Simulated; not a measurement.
Suppose InHgO2 takes space group P4/mmm (No. 123), with In on 1a; Hg on 1d; O on 1b and 1c. The guess for InHgO2 was made by a generator: ordered mixture on the cation sites of rock salt (occupants of the shared sites, in ratio, In: 1, Hg: 1).

Theory: DFT PBE, scalar-relativistic, plane waves, PAW. Cutoff 420 eV, Γ-centred mesh, Gaussian smearing, no spin polarisation.

The zero of energy is the elements' standard structures at the same level (O₂ as a molecule); no fitted shifts are applied. The references include crystalline Hg.

**Question.** Which cell and coordinates does it relax to?

**Answer.**

Space group P4/mmm (No. 123). a = 3.508 Å, b = 3.508 Å, c = 4.856 Å, α = 90.00°, β = 90.00°, γ = 90.00°
| atom | site | symmetry | x | y | z |
| --- | --- | --- | --- | --- | --- |
| In | 1a | 4/mmm | 0.0000 | 0.0000 | 0.0000 |
| Hg | 1d | 4/mmm | 0.5000 | 0.5000 | 0.5000 |
| O | 1b | 4/mmm | 0.0000 | 0.0000 | 0.5000 |
| O | 1c | 4/mmm | 0.5000 | 0.5000 | 0.0000 |

Around In lie 6 O at 2.43–2.48 Å; Hg is surrounded by 6 O at 2.43–2.48 Å; around O on its first site lie 2 In at 2.43 Å and 4 Hg at 2.48 Å; O on its second site has 2 Hg at 2.43 Å and 4 In at 2.48 Å. Another local minimum with the same sites may exist.

**Question.** And its energy and gap?

**Answer.** The energy over the elements is −0.54 eV/atom and the gap on the 14×14×10 mesh of the 4-atom cell is 0 eV (a metal). A negative formation energy is needed for stability but isn't enough: competing phases decide.

The last run used Gaussian smearing of 0.10 eV. These runs have no spin–orbit coupling, which can matter for Hg. An odd number of electrons in the primitive cell allows no gap without spin; a larger cell or a magnetic state could open one. Symmetry constrained the relaxation, so the result can be a saddle point.

Wall-clock times with 4 atoms in the input, where recorded: PBE single point, 14 s; PBE cell relaxation, 2.1 min. They ran on one thread of Intel Xeon Platinum 8259CL (Skylake/Cascade Lake). Launch command: `dft run input.yaml --threads 1 --pin off --max-ram 2048MiB --backend cpu --events-out ev --progress --plain --runs-dir out`. The times give a sense of scale, and aren't a controlled comparison. The hosts were shared, and the program was a development build.
